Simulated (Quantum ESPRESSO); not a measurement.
A run of Quantum ESPRESSO 7.5:

File pw.in:

```
&CONTROL
  calculation = 'scf'
  prefix = 'pwscf'
  outdir = './tmp'
  pseudo_dir = './pseudo'
  tprnfor = .true.
  tstress = .true.
  disk_io = 'low'
/
&SYSTEM
  ibrav = 0
  A = 4.07515537
  nat = 2
  ntyp = 2
  ecutwfc = 45
  ecutrho = 360
  nbnd = 15
  occupations = 'smearing'
  smearing = 'mv'
  degauss = 0.01469973
  vdw_corr = 'grimme-d2'
/
&ELECTRONS
  conv_thr = 4d-10
  electron_maxstep = 120
  mixing_beta = 0.5
/
ATOMIC_SPECIES
Ti    47.8670 ti_pbe_v1.4.uspp.F.UPF
As    74.9216 as_pbe_v1.uspp.F.UPF
CELL_PARAMETERS alat
   0.0000000000    0.7071067820    0.7071067820
   0.7071067820    0.0000000000    0.7071067820
   0.7071067820    0.7071067820    0.0000000000
ATOMIC_POSITIONS alat
Ti     0.0000000000    0.0000000000    0.0000000000
As     1.0606601731    1.0606601731    1.0606601731
K_POINTS automatic
8 8 8 0 0 0
```

The input relax.in:

```
&CONTROL
  calculation = 'vc-relax'
  prefix = 'pwscf'
  outdir = './tmp'
  pseudo_dir = './pseudo'
  tprnfor = .true.
  tstress = .true.
  disk_io = 'low'
  nstep = 40
  forc_conv_thr = 0.0001
  etot_conv_thr = 1d-06
/
&SYSTEM
  ibrav = 0
  A = 4.07515537
  nat = 2
  ntyp = 2
  ecutwfc = 45
  ecutrho = 360
  nbnd = 15
  occupations = 'smearing'
  smearing = 'mv'
  degauss = 0.01469973
  vdw_corr = 'grimme-d2'
/
&ELECTRONS
  conv_thr = 4d-10
  electron_maxstep = 120
  mixing_beta = 0.5
/
&IONS
  ion_dynamics = 'bfgs'
/
&CELL
  cell_dynamics = 'bfgs'
  press = 0
  press_conv_thr = 0.2
/
ATOMIC_SPECIES
Ti    47.8670 ti_pbe_v1.4.uspp.F.UPF
As    74.9216 as_pbe_v1.uspp.F.UPF
CELL_PARAMETERS alat
   0.0000000000    0.7071067820    0.7071067820
   0.7071067820    0.0000000000    0.7071067820
   0.7071067820    0.7071067820    0.0000000000
ATOMIC_POSITIONS alat
Ti     0.0000000000    0.0000000000    0.0000000000
As     1.0606601731    1.0606601731    1.0606601731
K_POINTS automatic
8 8 8 0 0 0
```

Contents of scf2.in:

```
&CONTROL
  calculation = 'scf'
  prefix = 'pwscf'
  outdir = './tmp'
  pseudo_dir = './pseudo'
  tprnfor = .true.
  tstress = .true.
  disk_io = 'low'
/
&SYSTEM
  ibrav = 0
  A = 4.02511453
  nat = 2
  ntyp = 2
  ecutwfc = 45
  ecutrho = 360
  nbnd = 15
  occupations = 'smearing'
  smearing = 'mv'
  degauss = 0.01469973
  vdw_corr = 'grimme-d2'
/
&ELECTRONS
  conv_thr = 1d-13
  electron_maxstep = 120
  mixing_beta = 0.5
  startingpot = 'file'
  startingwfc = 'file'
/
ATOMIC_SPECIES
Ti    47.8670 ti_pbe_v1.4.uspp.F.UPF
As    74.9216 as_pbe_v1.uspp.F.UPF
CELL_PARAMETERS alat
   0.0000000000    0.7071067817    0.7071067817
   0.7071067817    0.0000000000    0.7071067817
   0.7071067817    0.7071067817    0.0000000000
ATOMIC_POSITIONS alat
Ti     0.0000000000    0.0000000000    0.0000000000
As     1.0606601725    1.0606601725    1.0606601725
K_POINTS automatic
8 8 8 0 0 0
```

ph.in

```
phonons of TiAs
&INPUTPH
  prefix = 'pwscf'
  outdir = './tmp'
  tr2_ph = 1d-18
  fildyn = 'dyn'
  niter_ph = 90
  alpha_mix(1) = 0.4
/
0.0000000000 0.0000000000 0.0000000000
```

File dynmat.in:

```
&INPUT
  fildyn = 'dyn'
  asr = 'crystal'
  filout = 'dynmat.disp'
  fileig = 'dynmat.eig'
/
```

Potentials or basis: GBRV 1.5 PBE.

Launch:

```bash
$ OMP_NUM_THREADS=1 pw.x -in pw.in > pw.out
$ OMP_NUM_THREADS=1 pw.x -in relax.in > relax.out
$ OMP_NUM_THREADS=1 pw.x -in scf2.in > scf2.out
$ OMP_NUM_THREADS=1 ph.x -in ph.in > ph.out
$ OMP_NUM_THREADS=1 dynmat.x -in dynmat.in > dynmat.out
```

Hardware: 1 thread of Intel(R) Xeon(R) Platinum 8488C (Sapphire Rapids) (shared host).

**Question.** Estimate the wall time of this run.

**Answer.** Wall time 5.1 min on 1 thread of Intel(R) Xeon(R) Platinum 8488C (Sapphire Rapids), with other jobs on the host, peak memory 0.18 GiB. Counts: scf iterations 64, k pools 1, bands 15, ion steps 5, k points 29, g dense 37309.
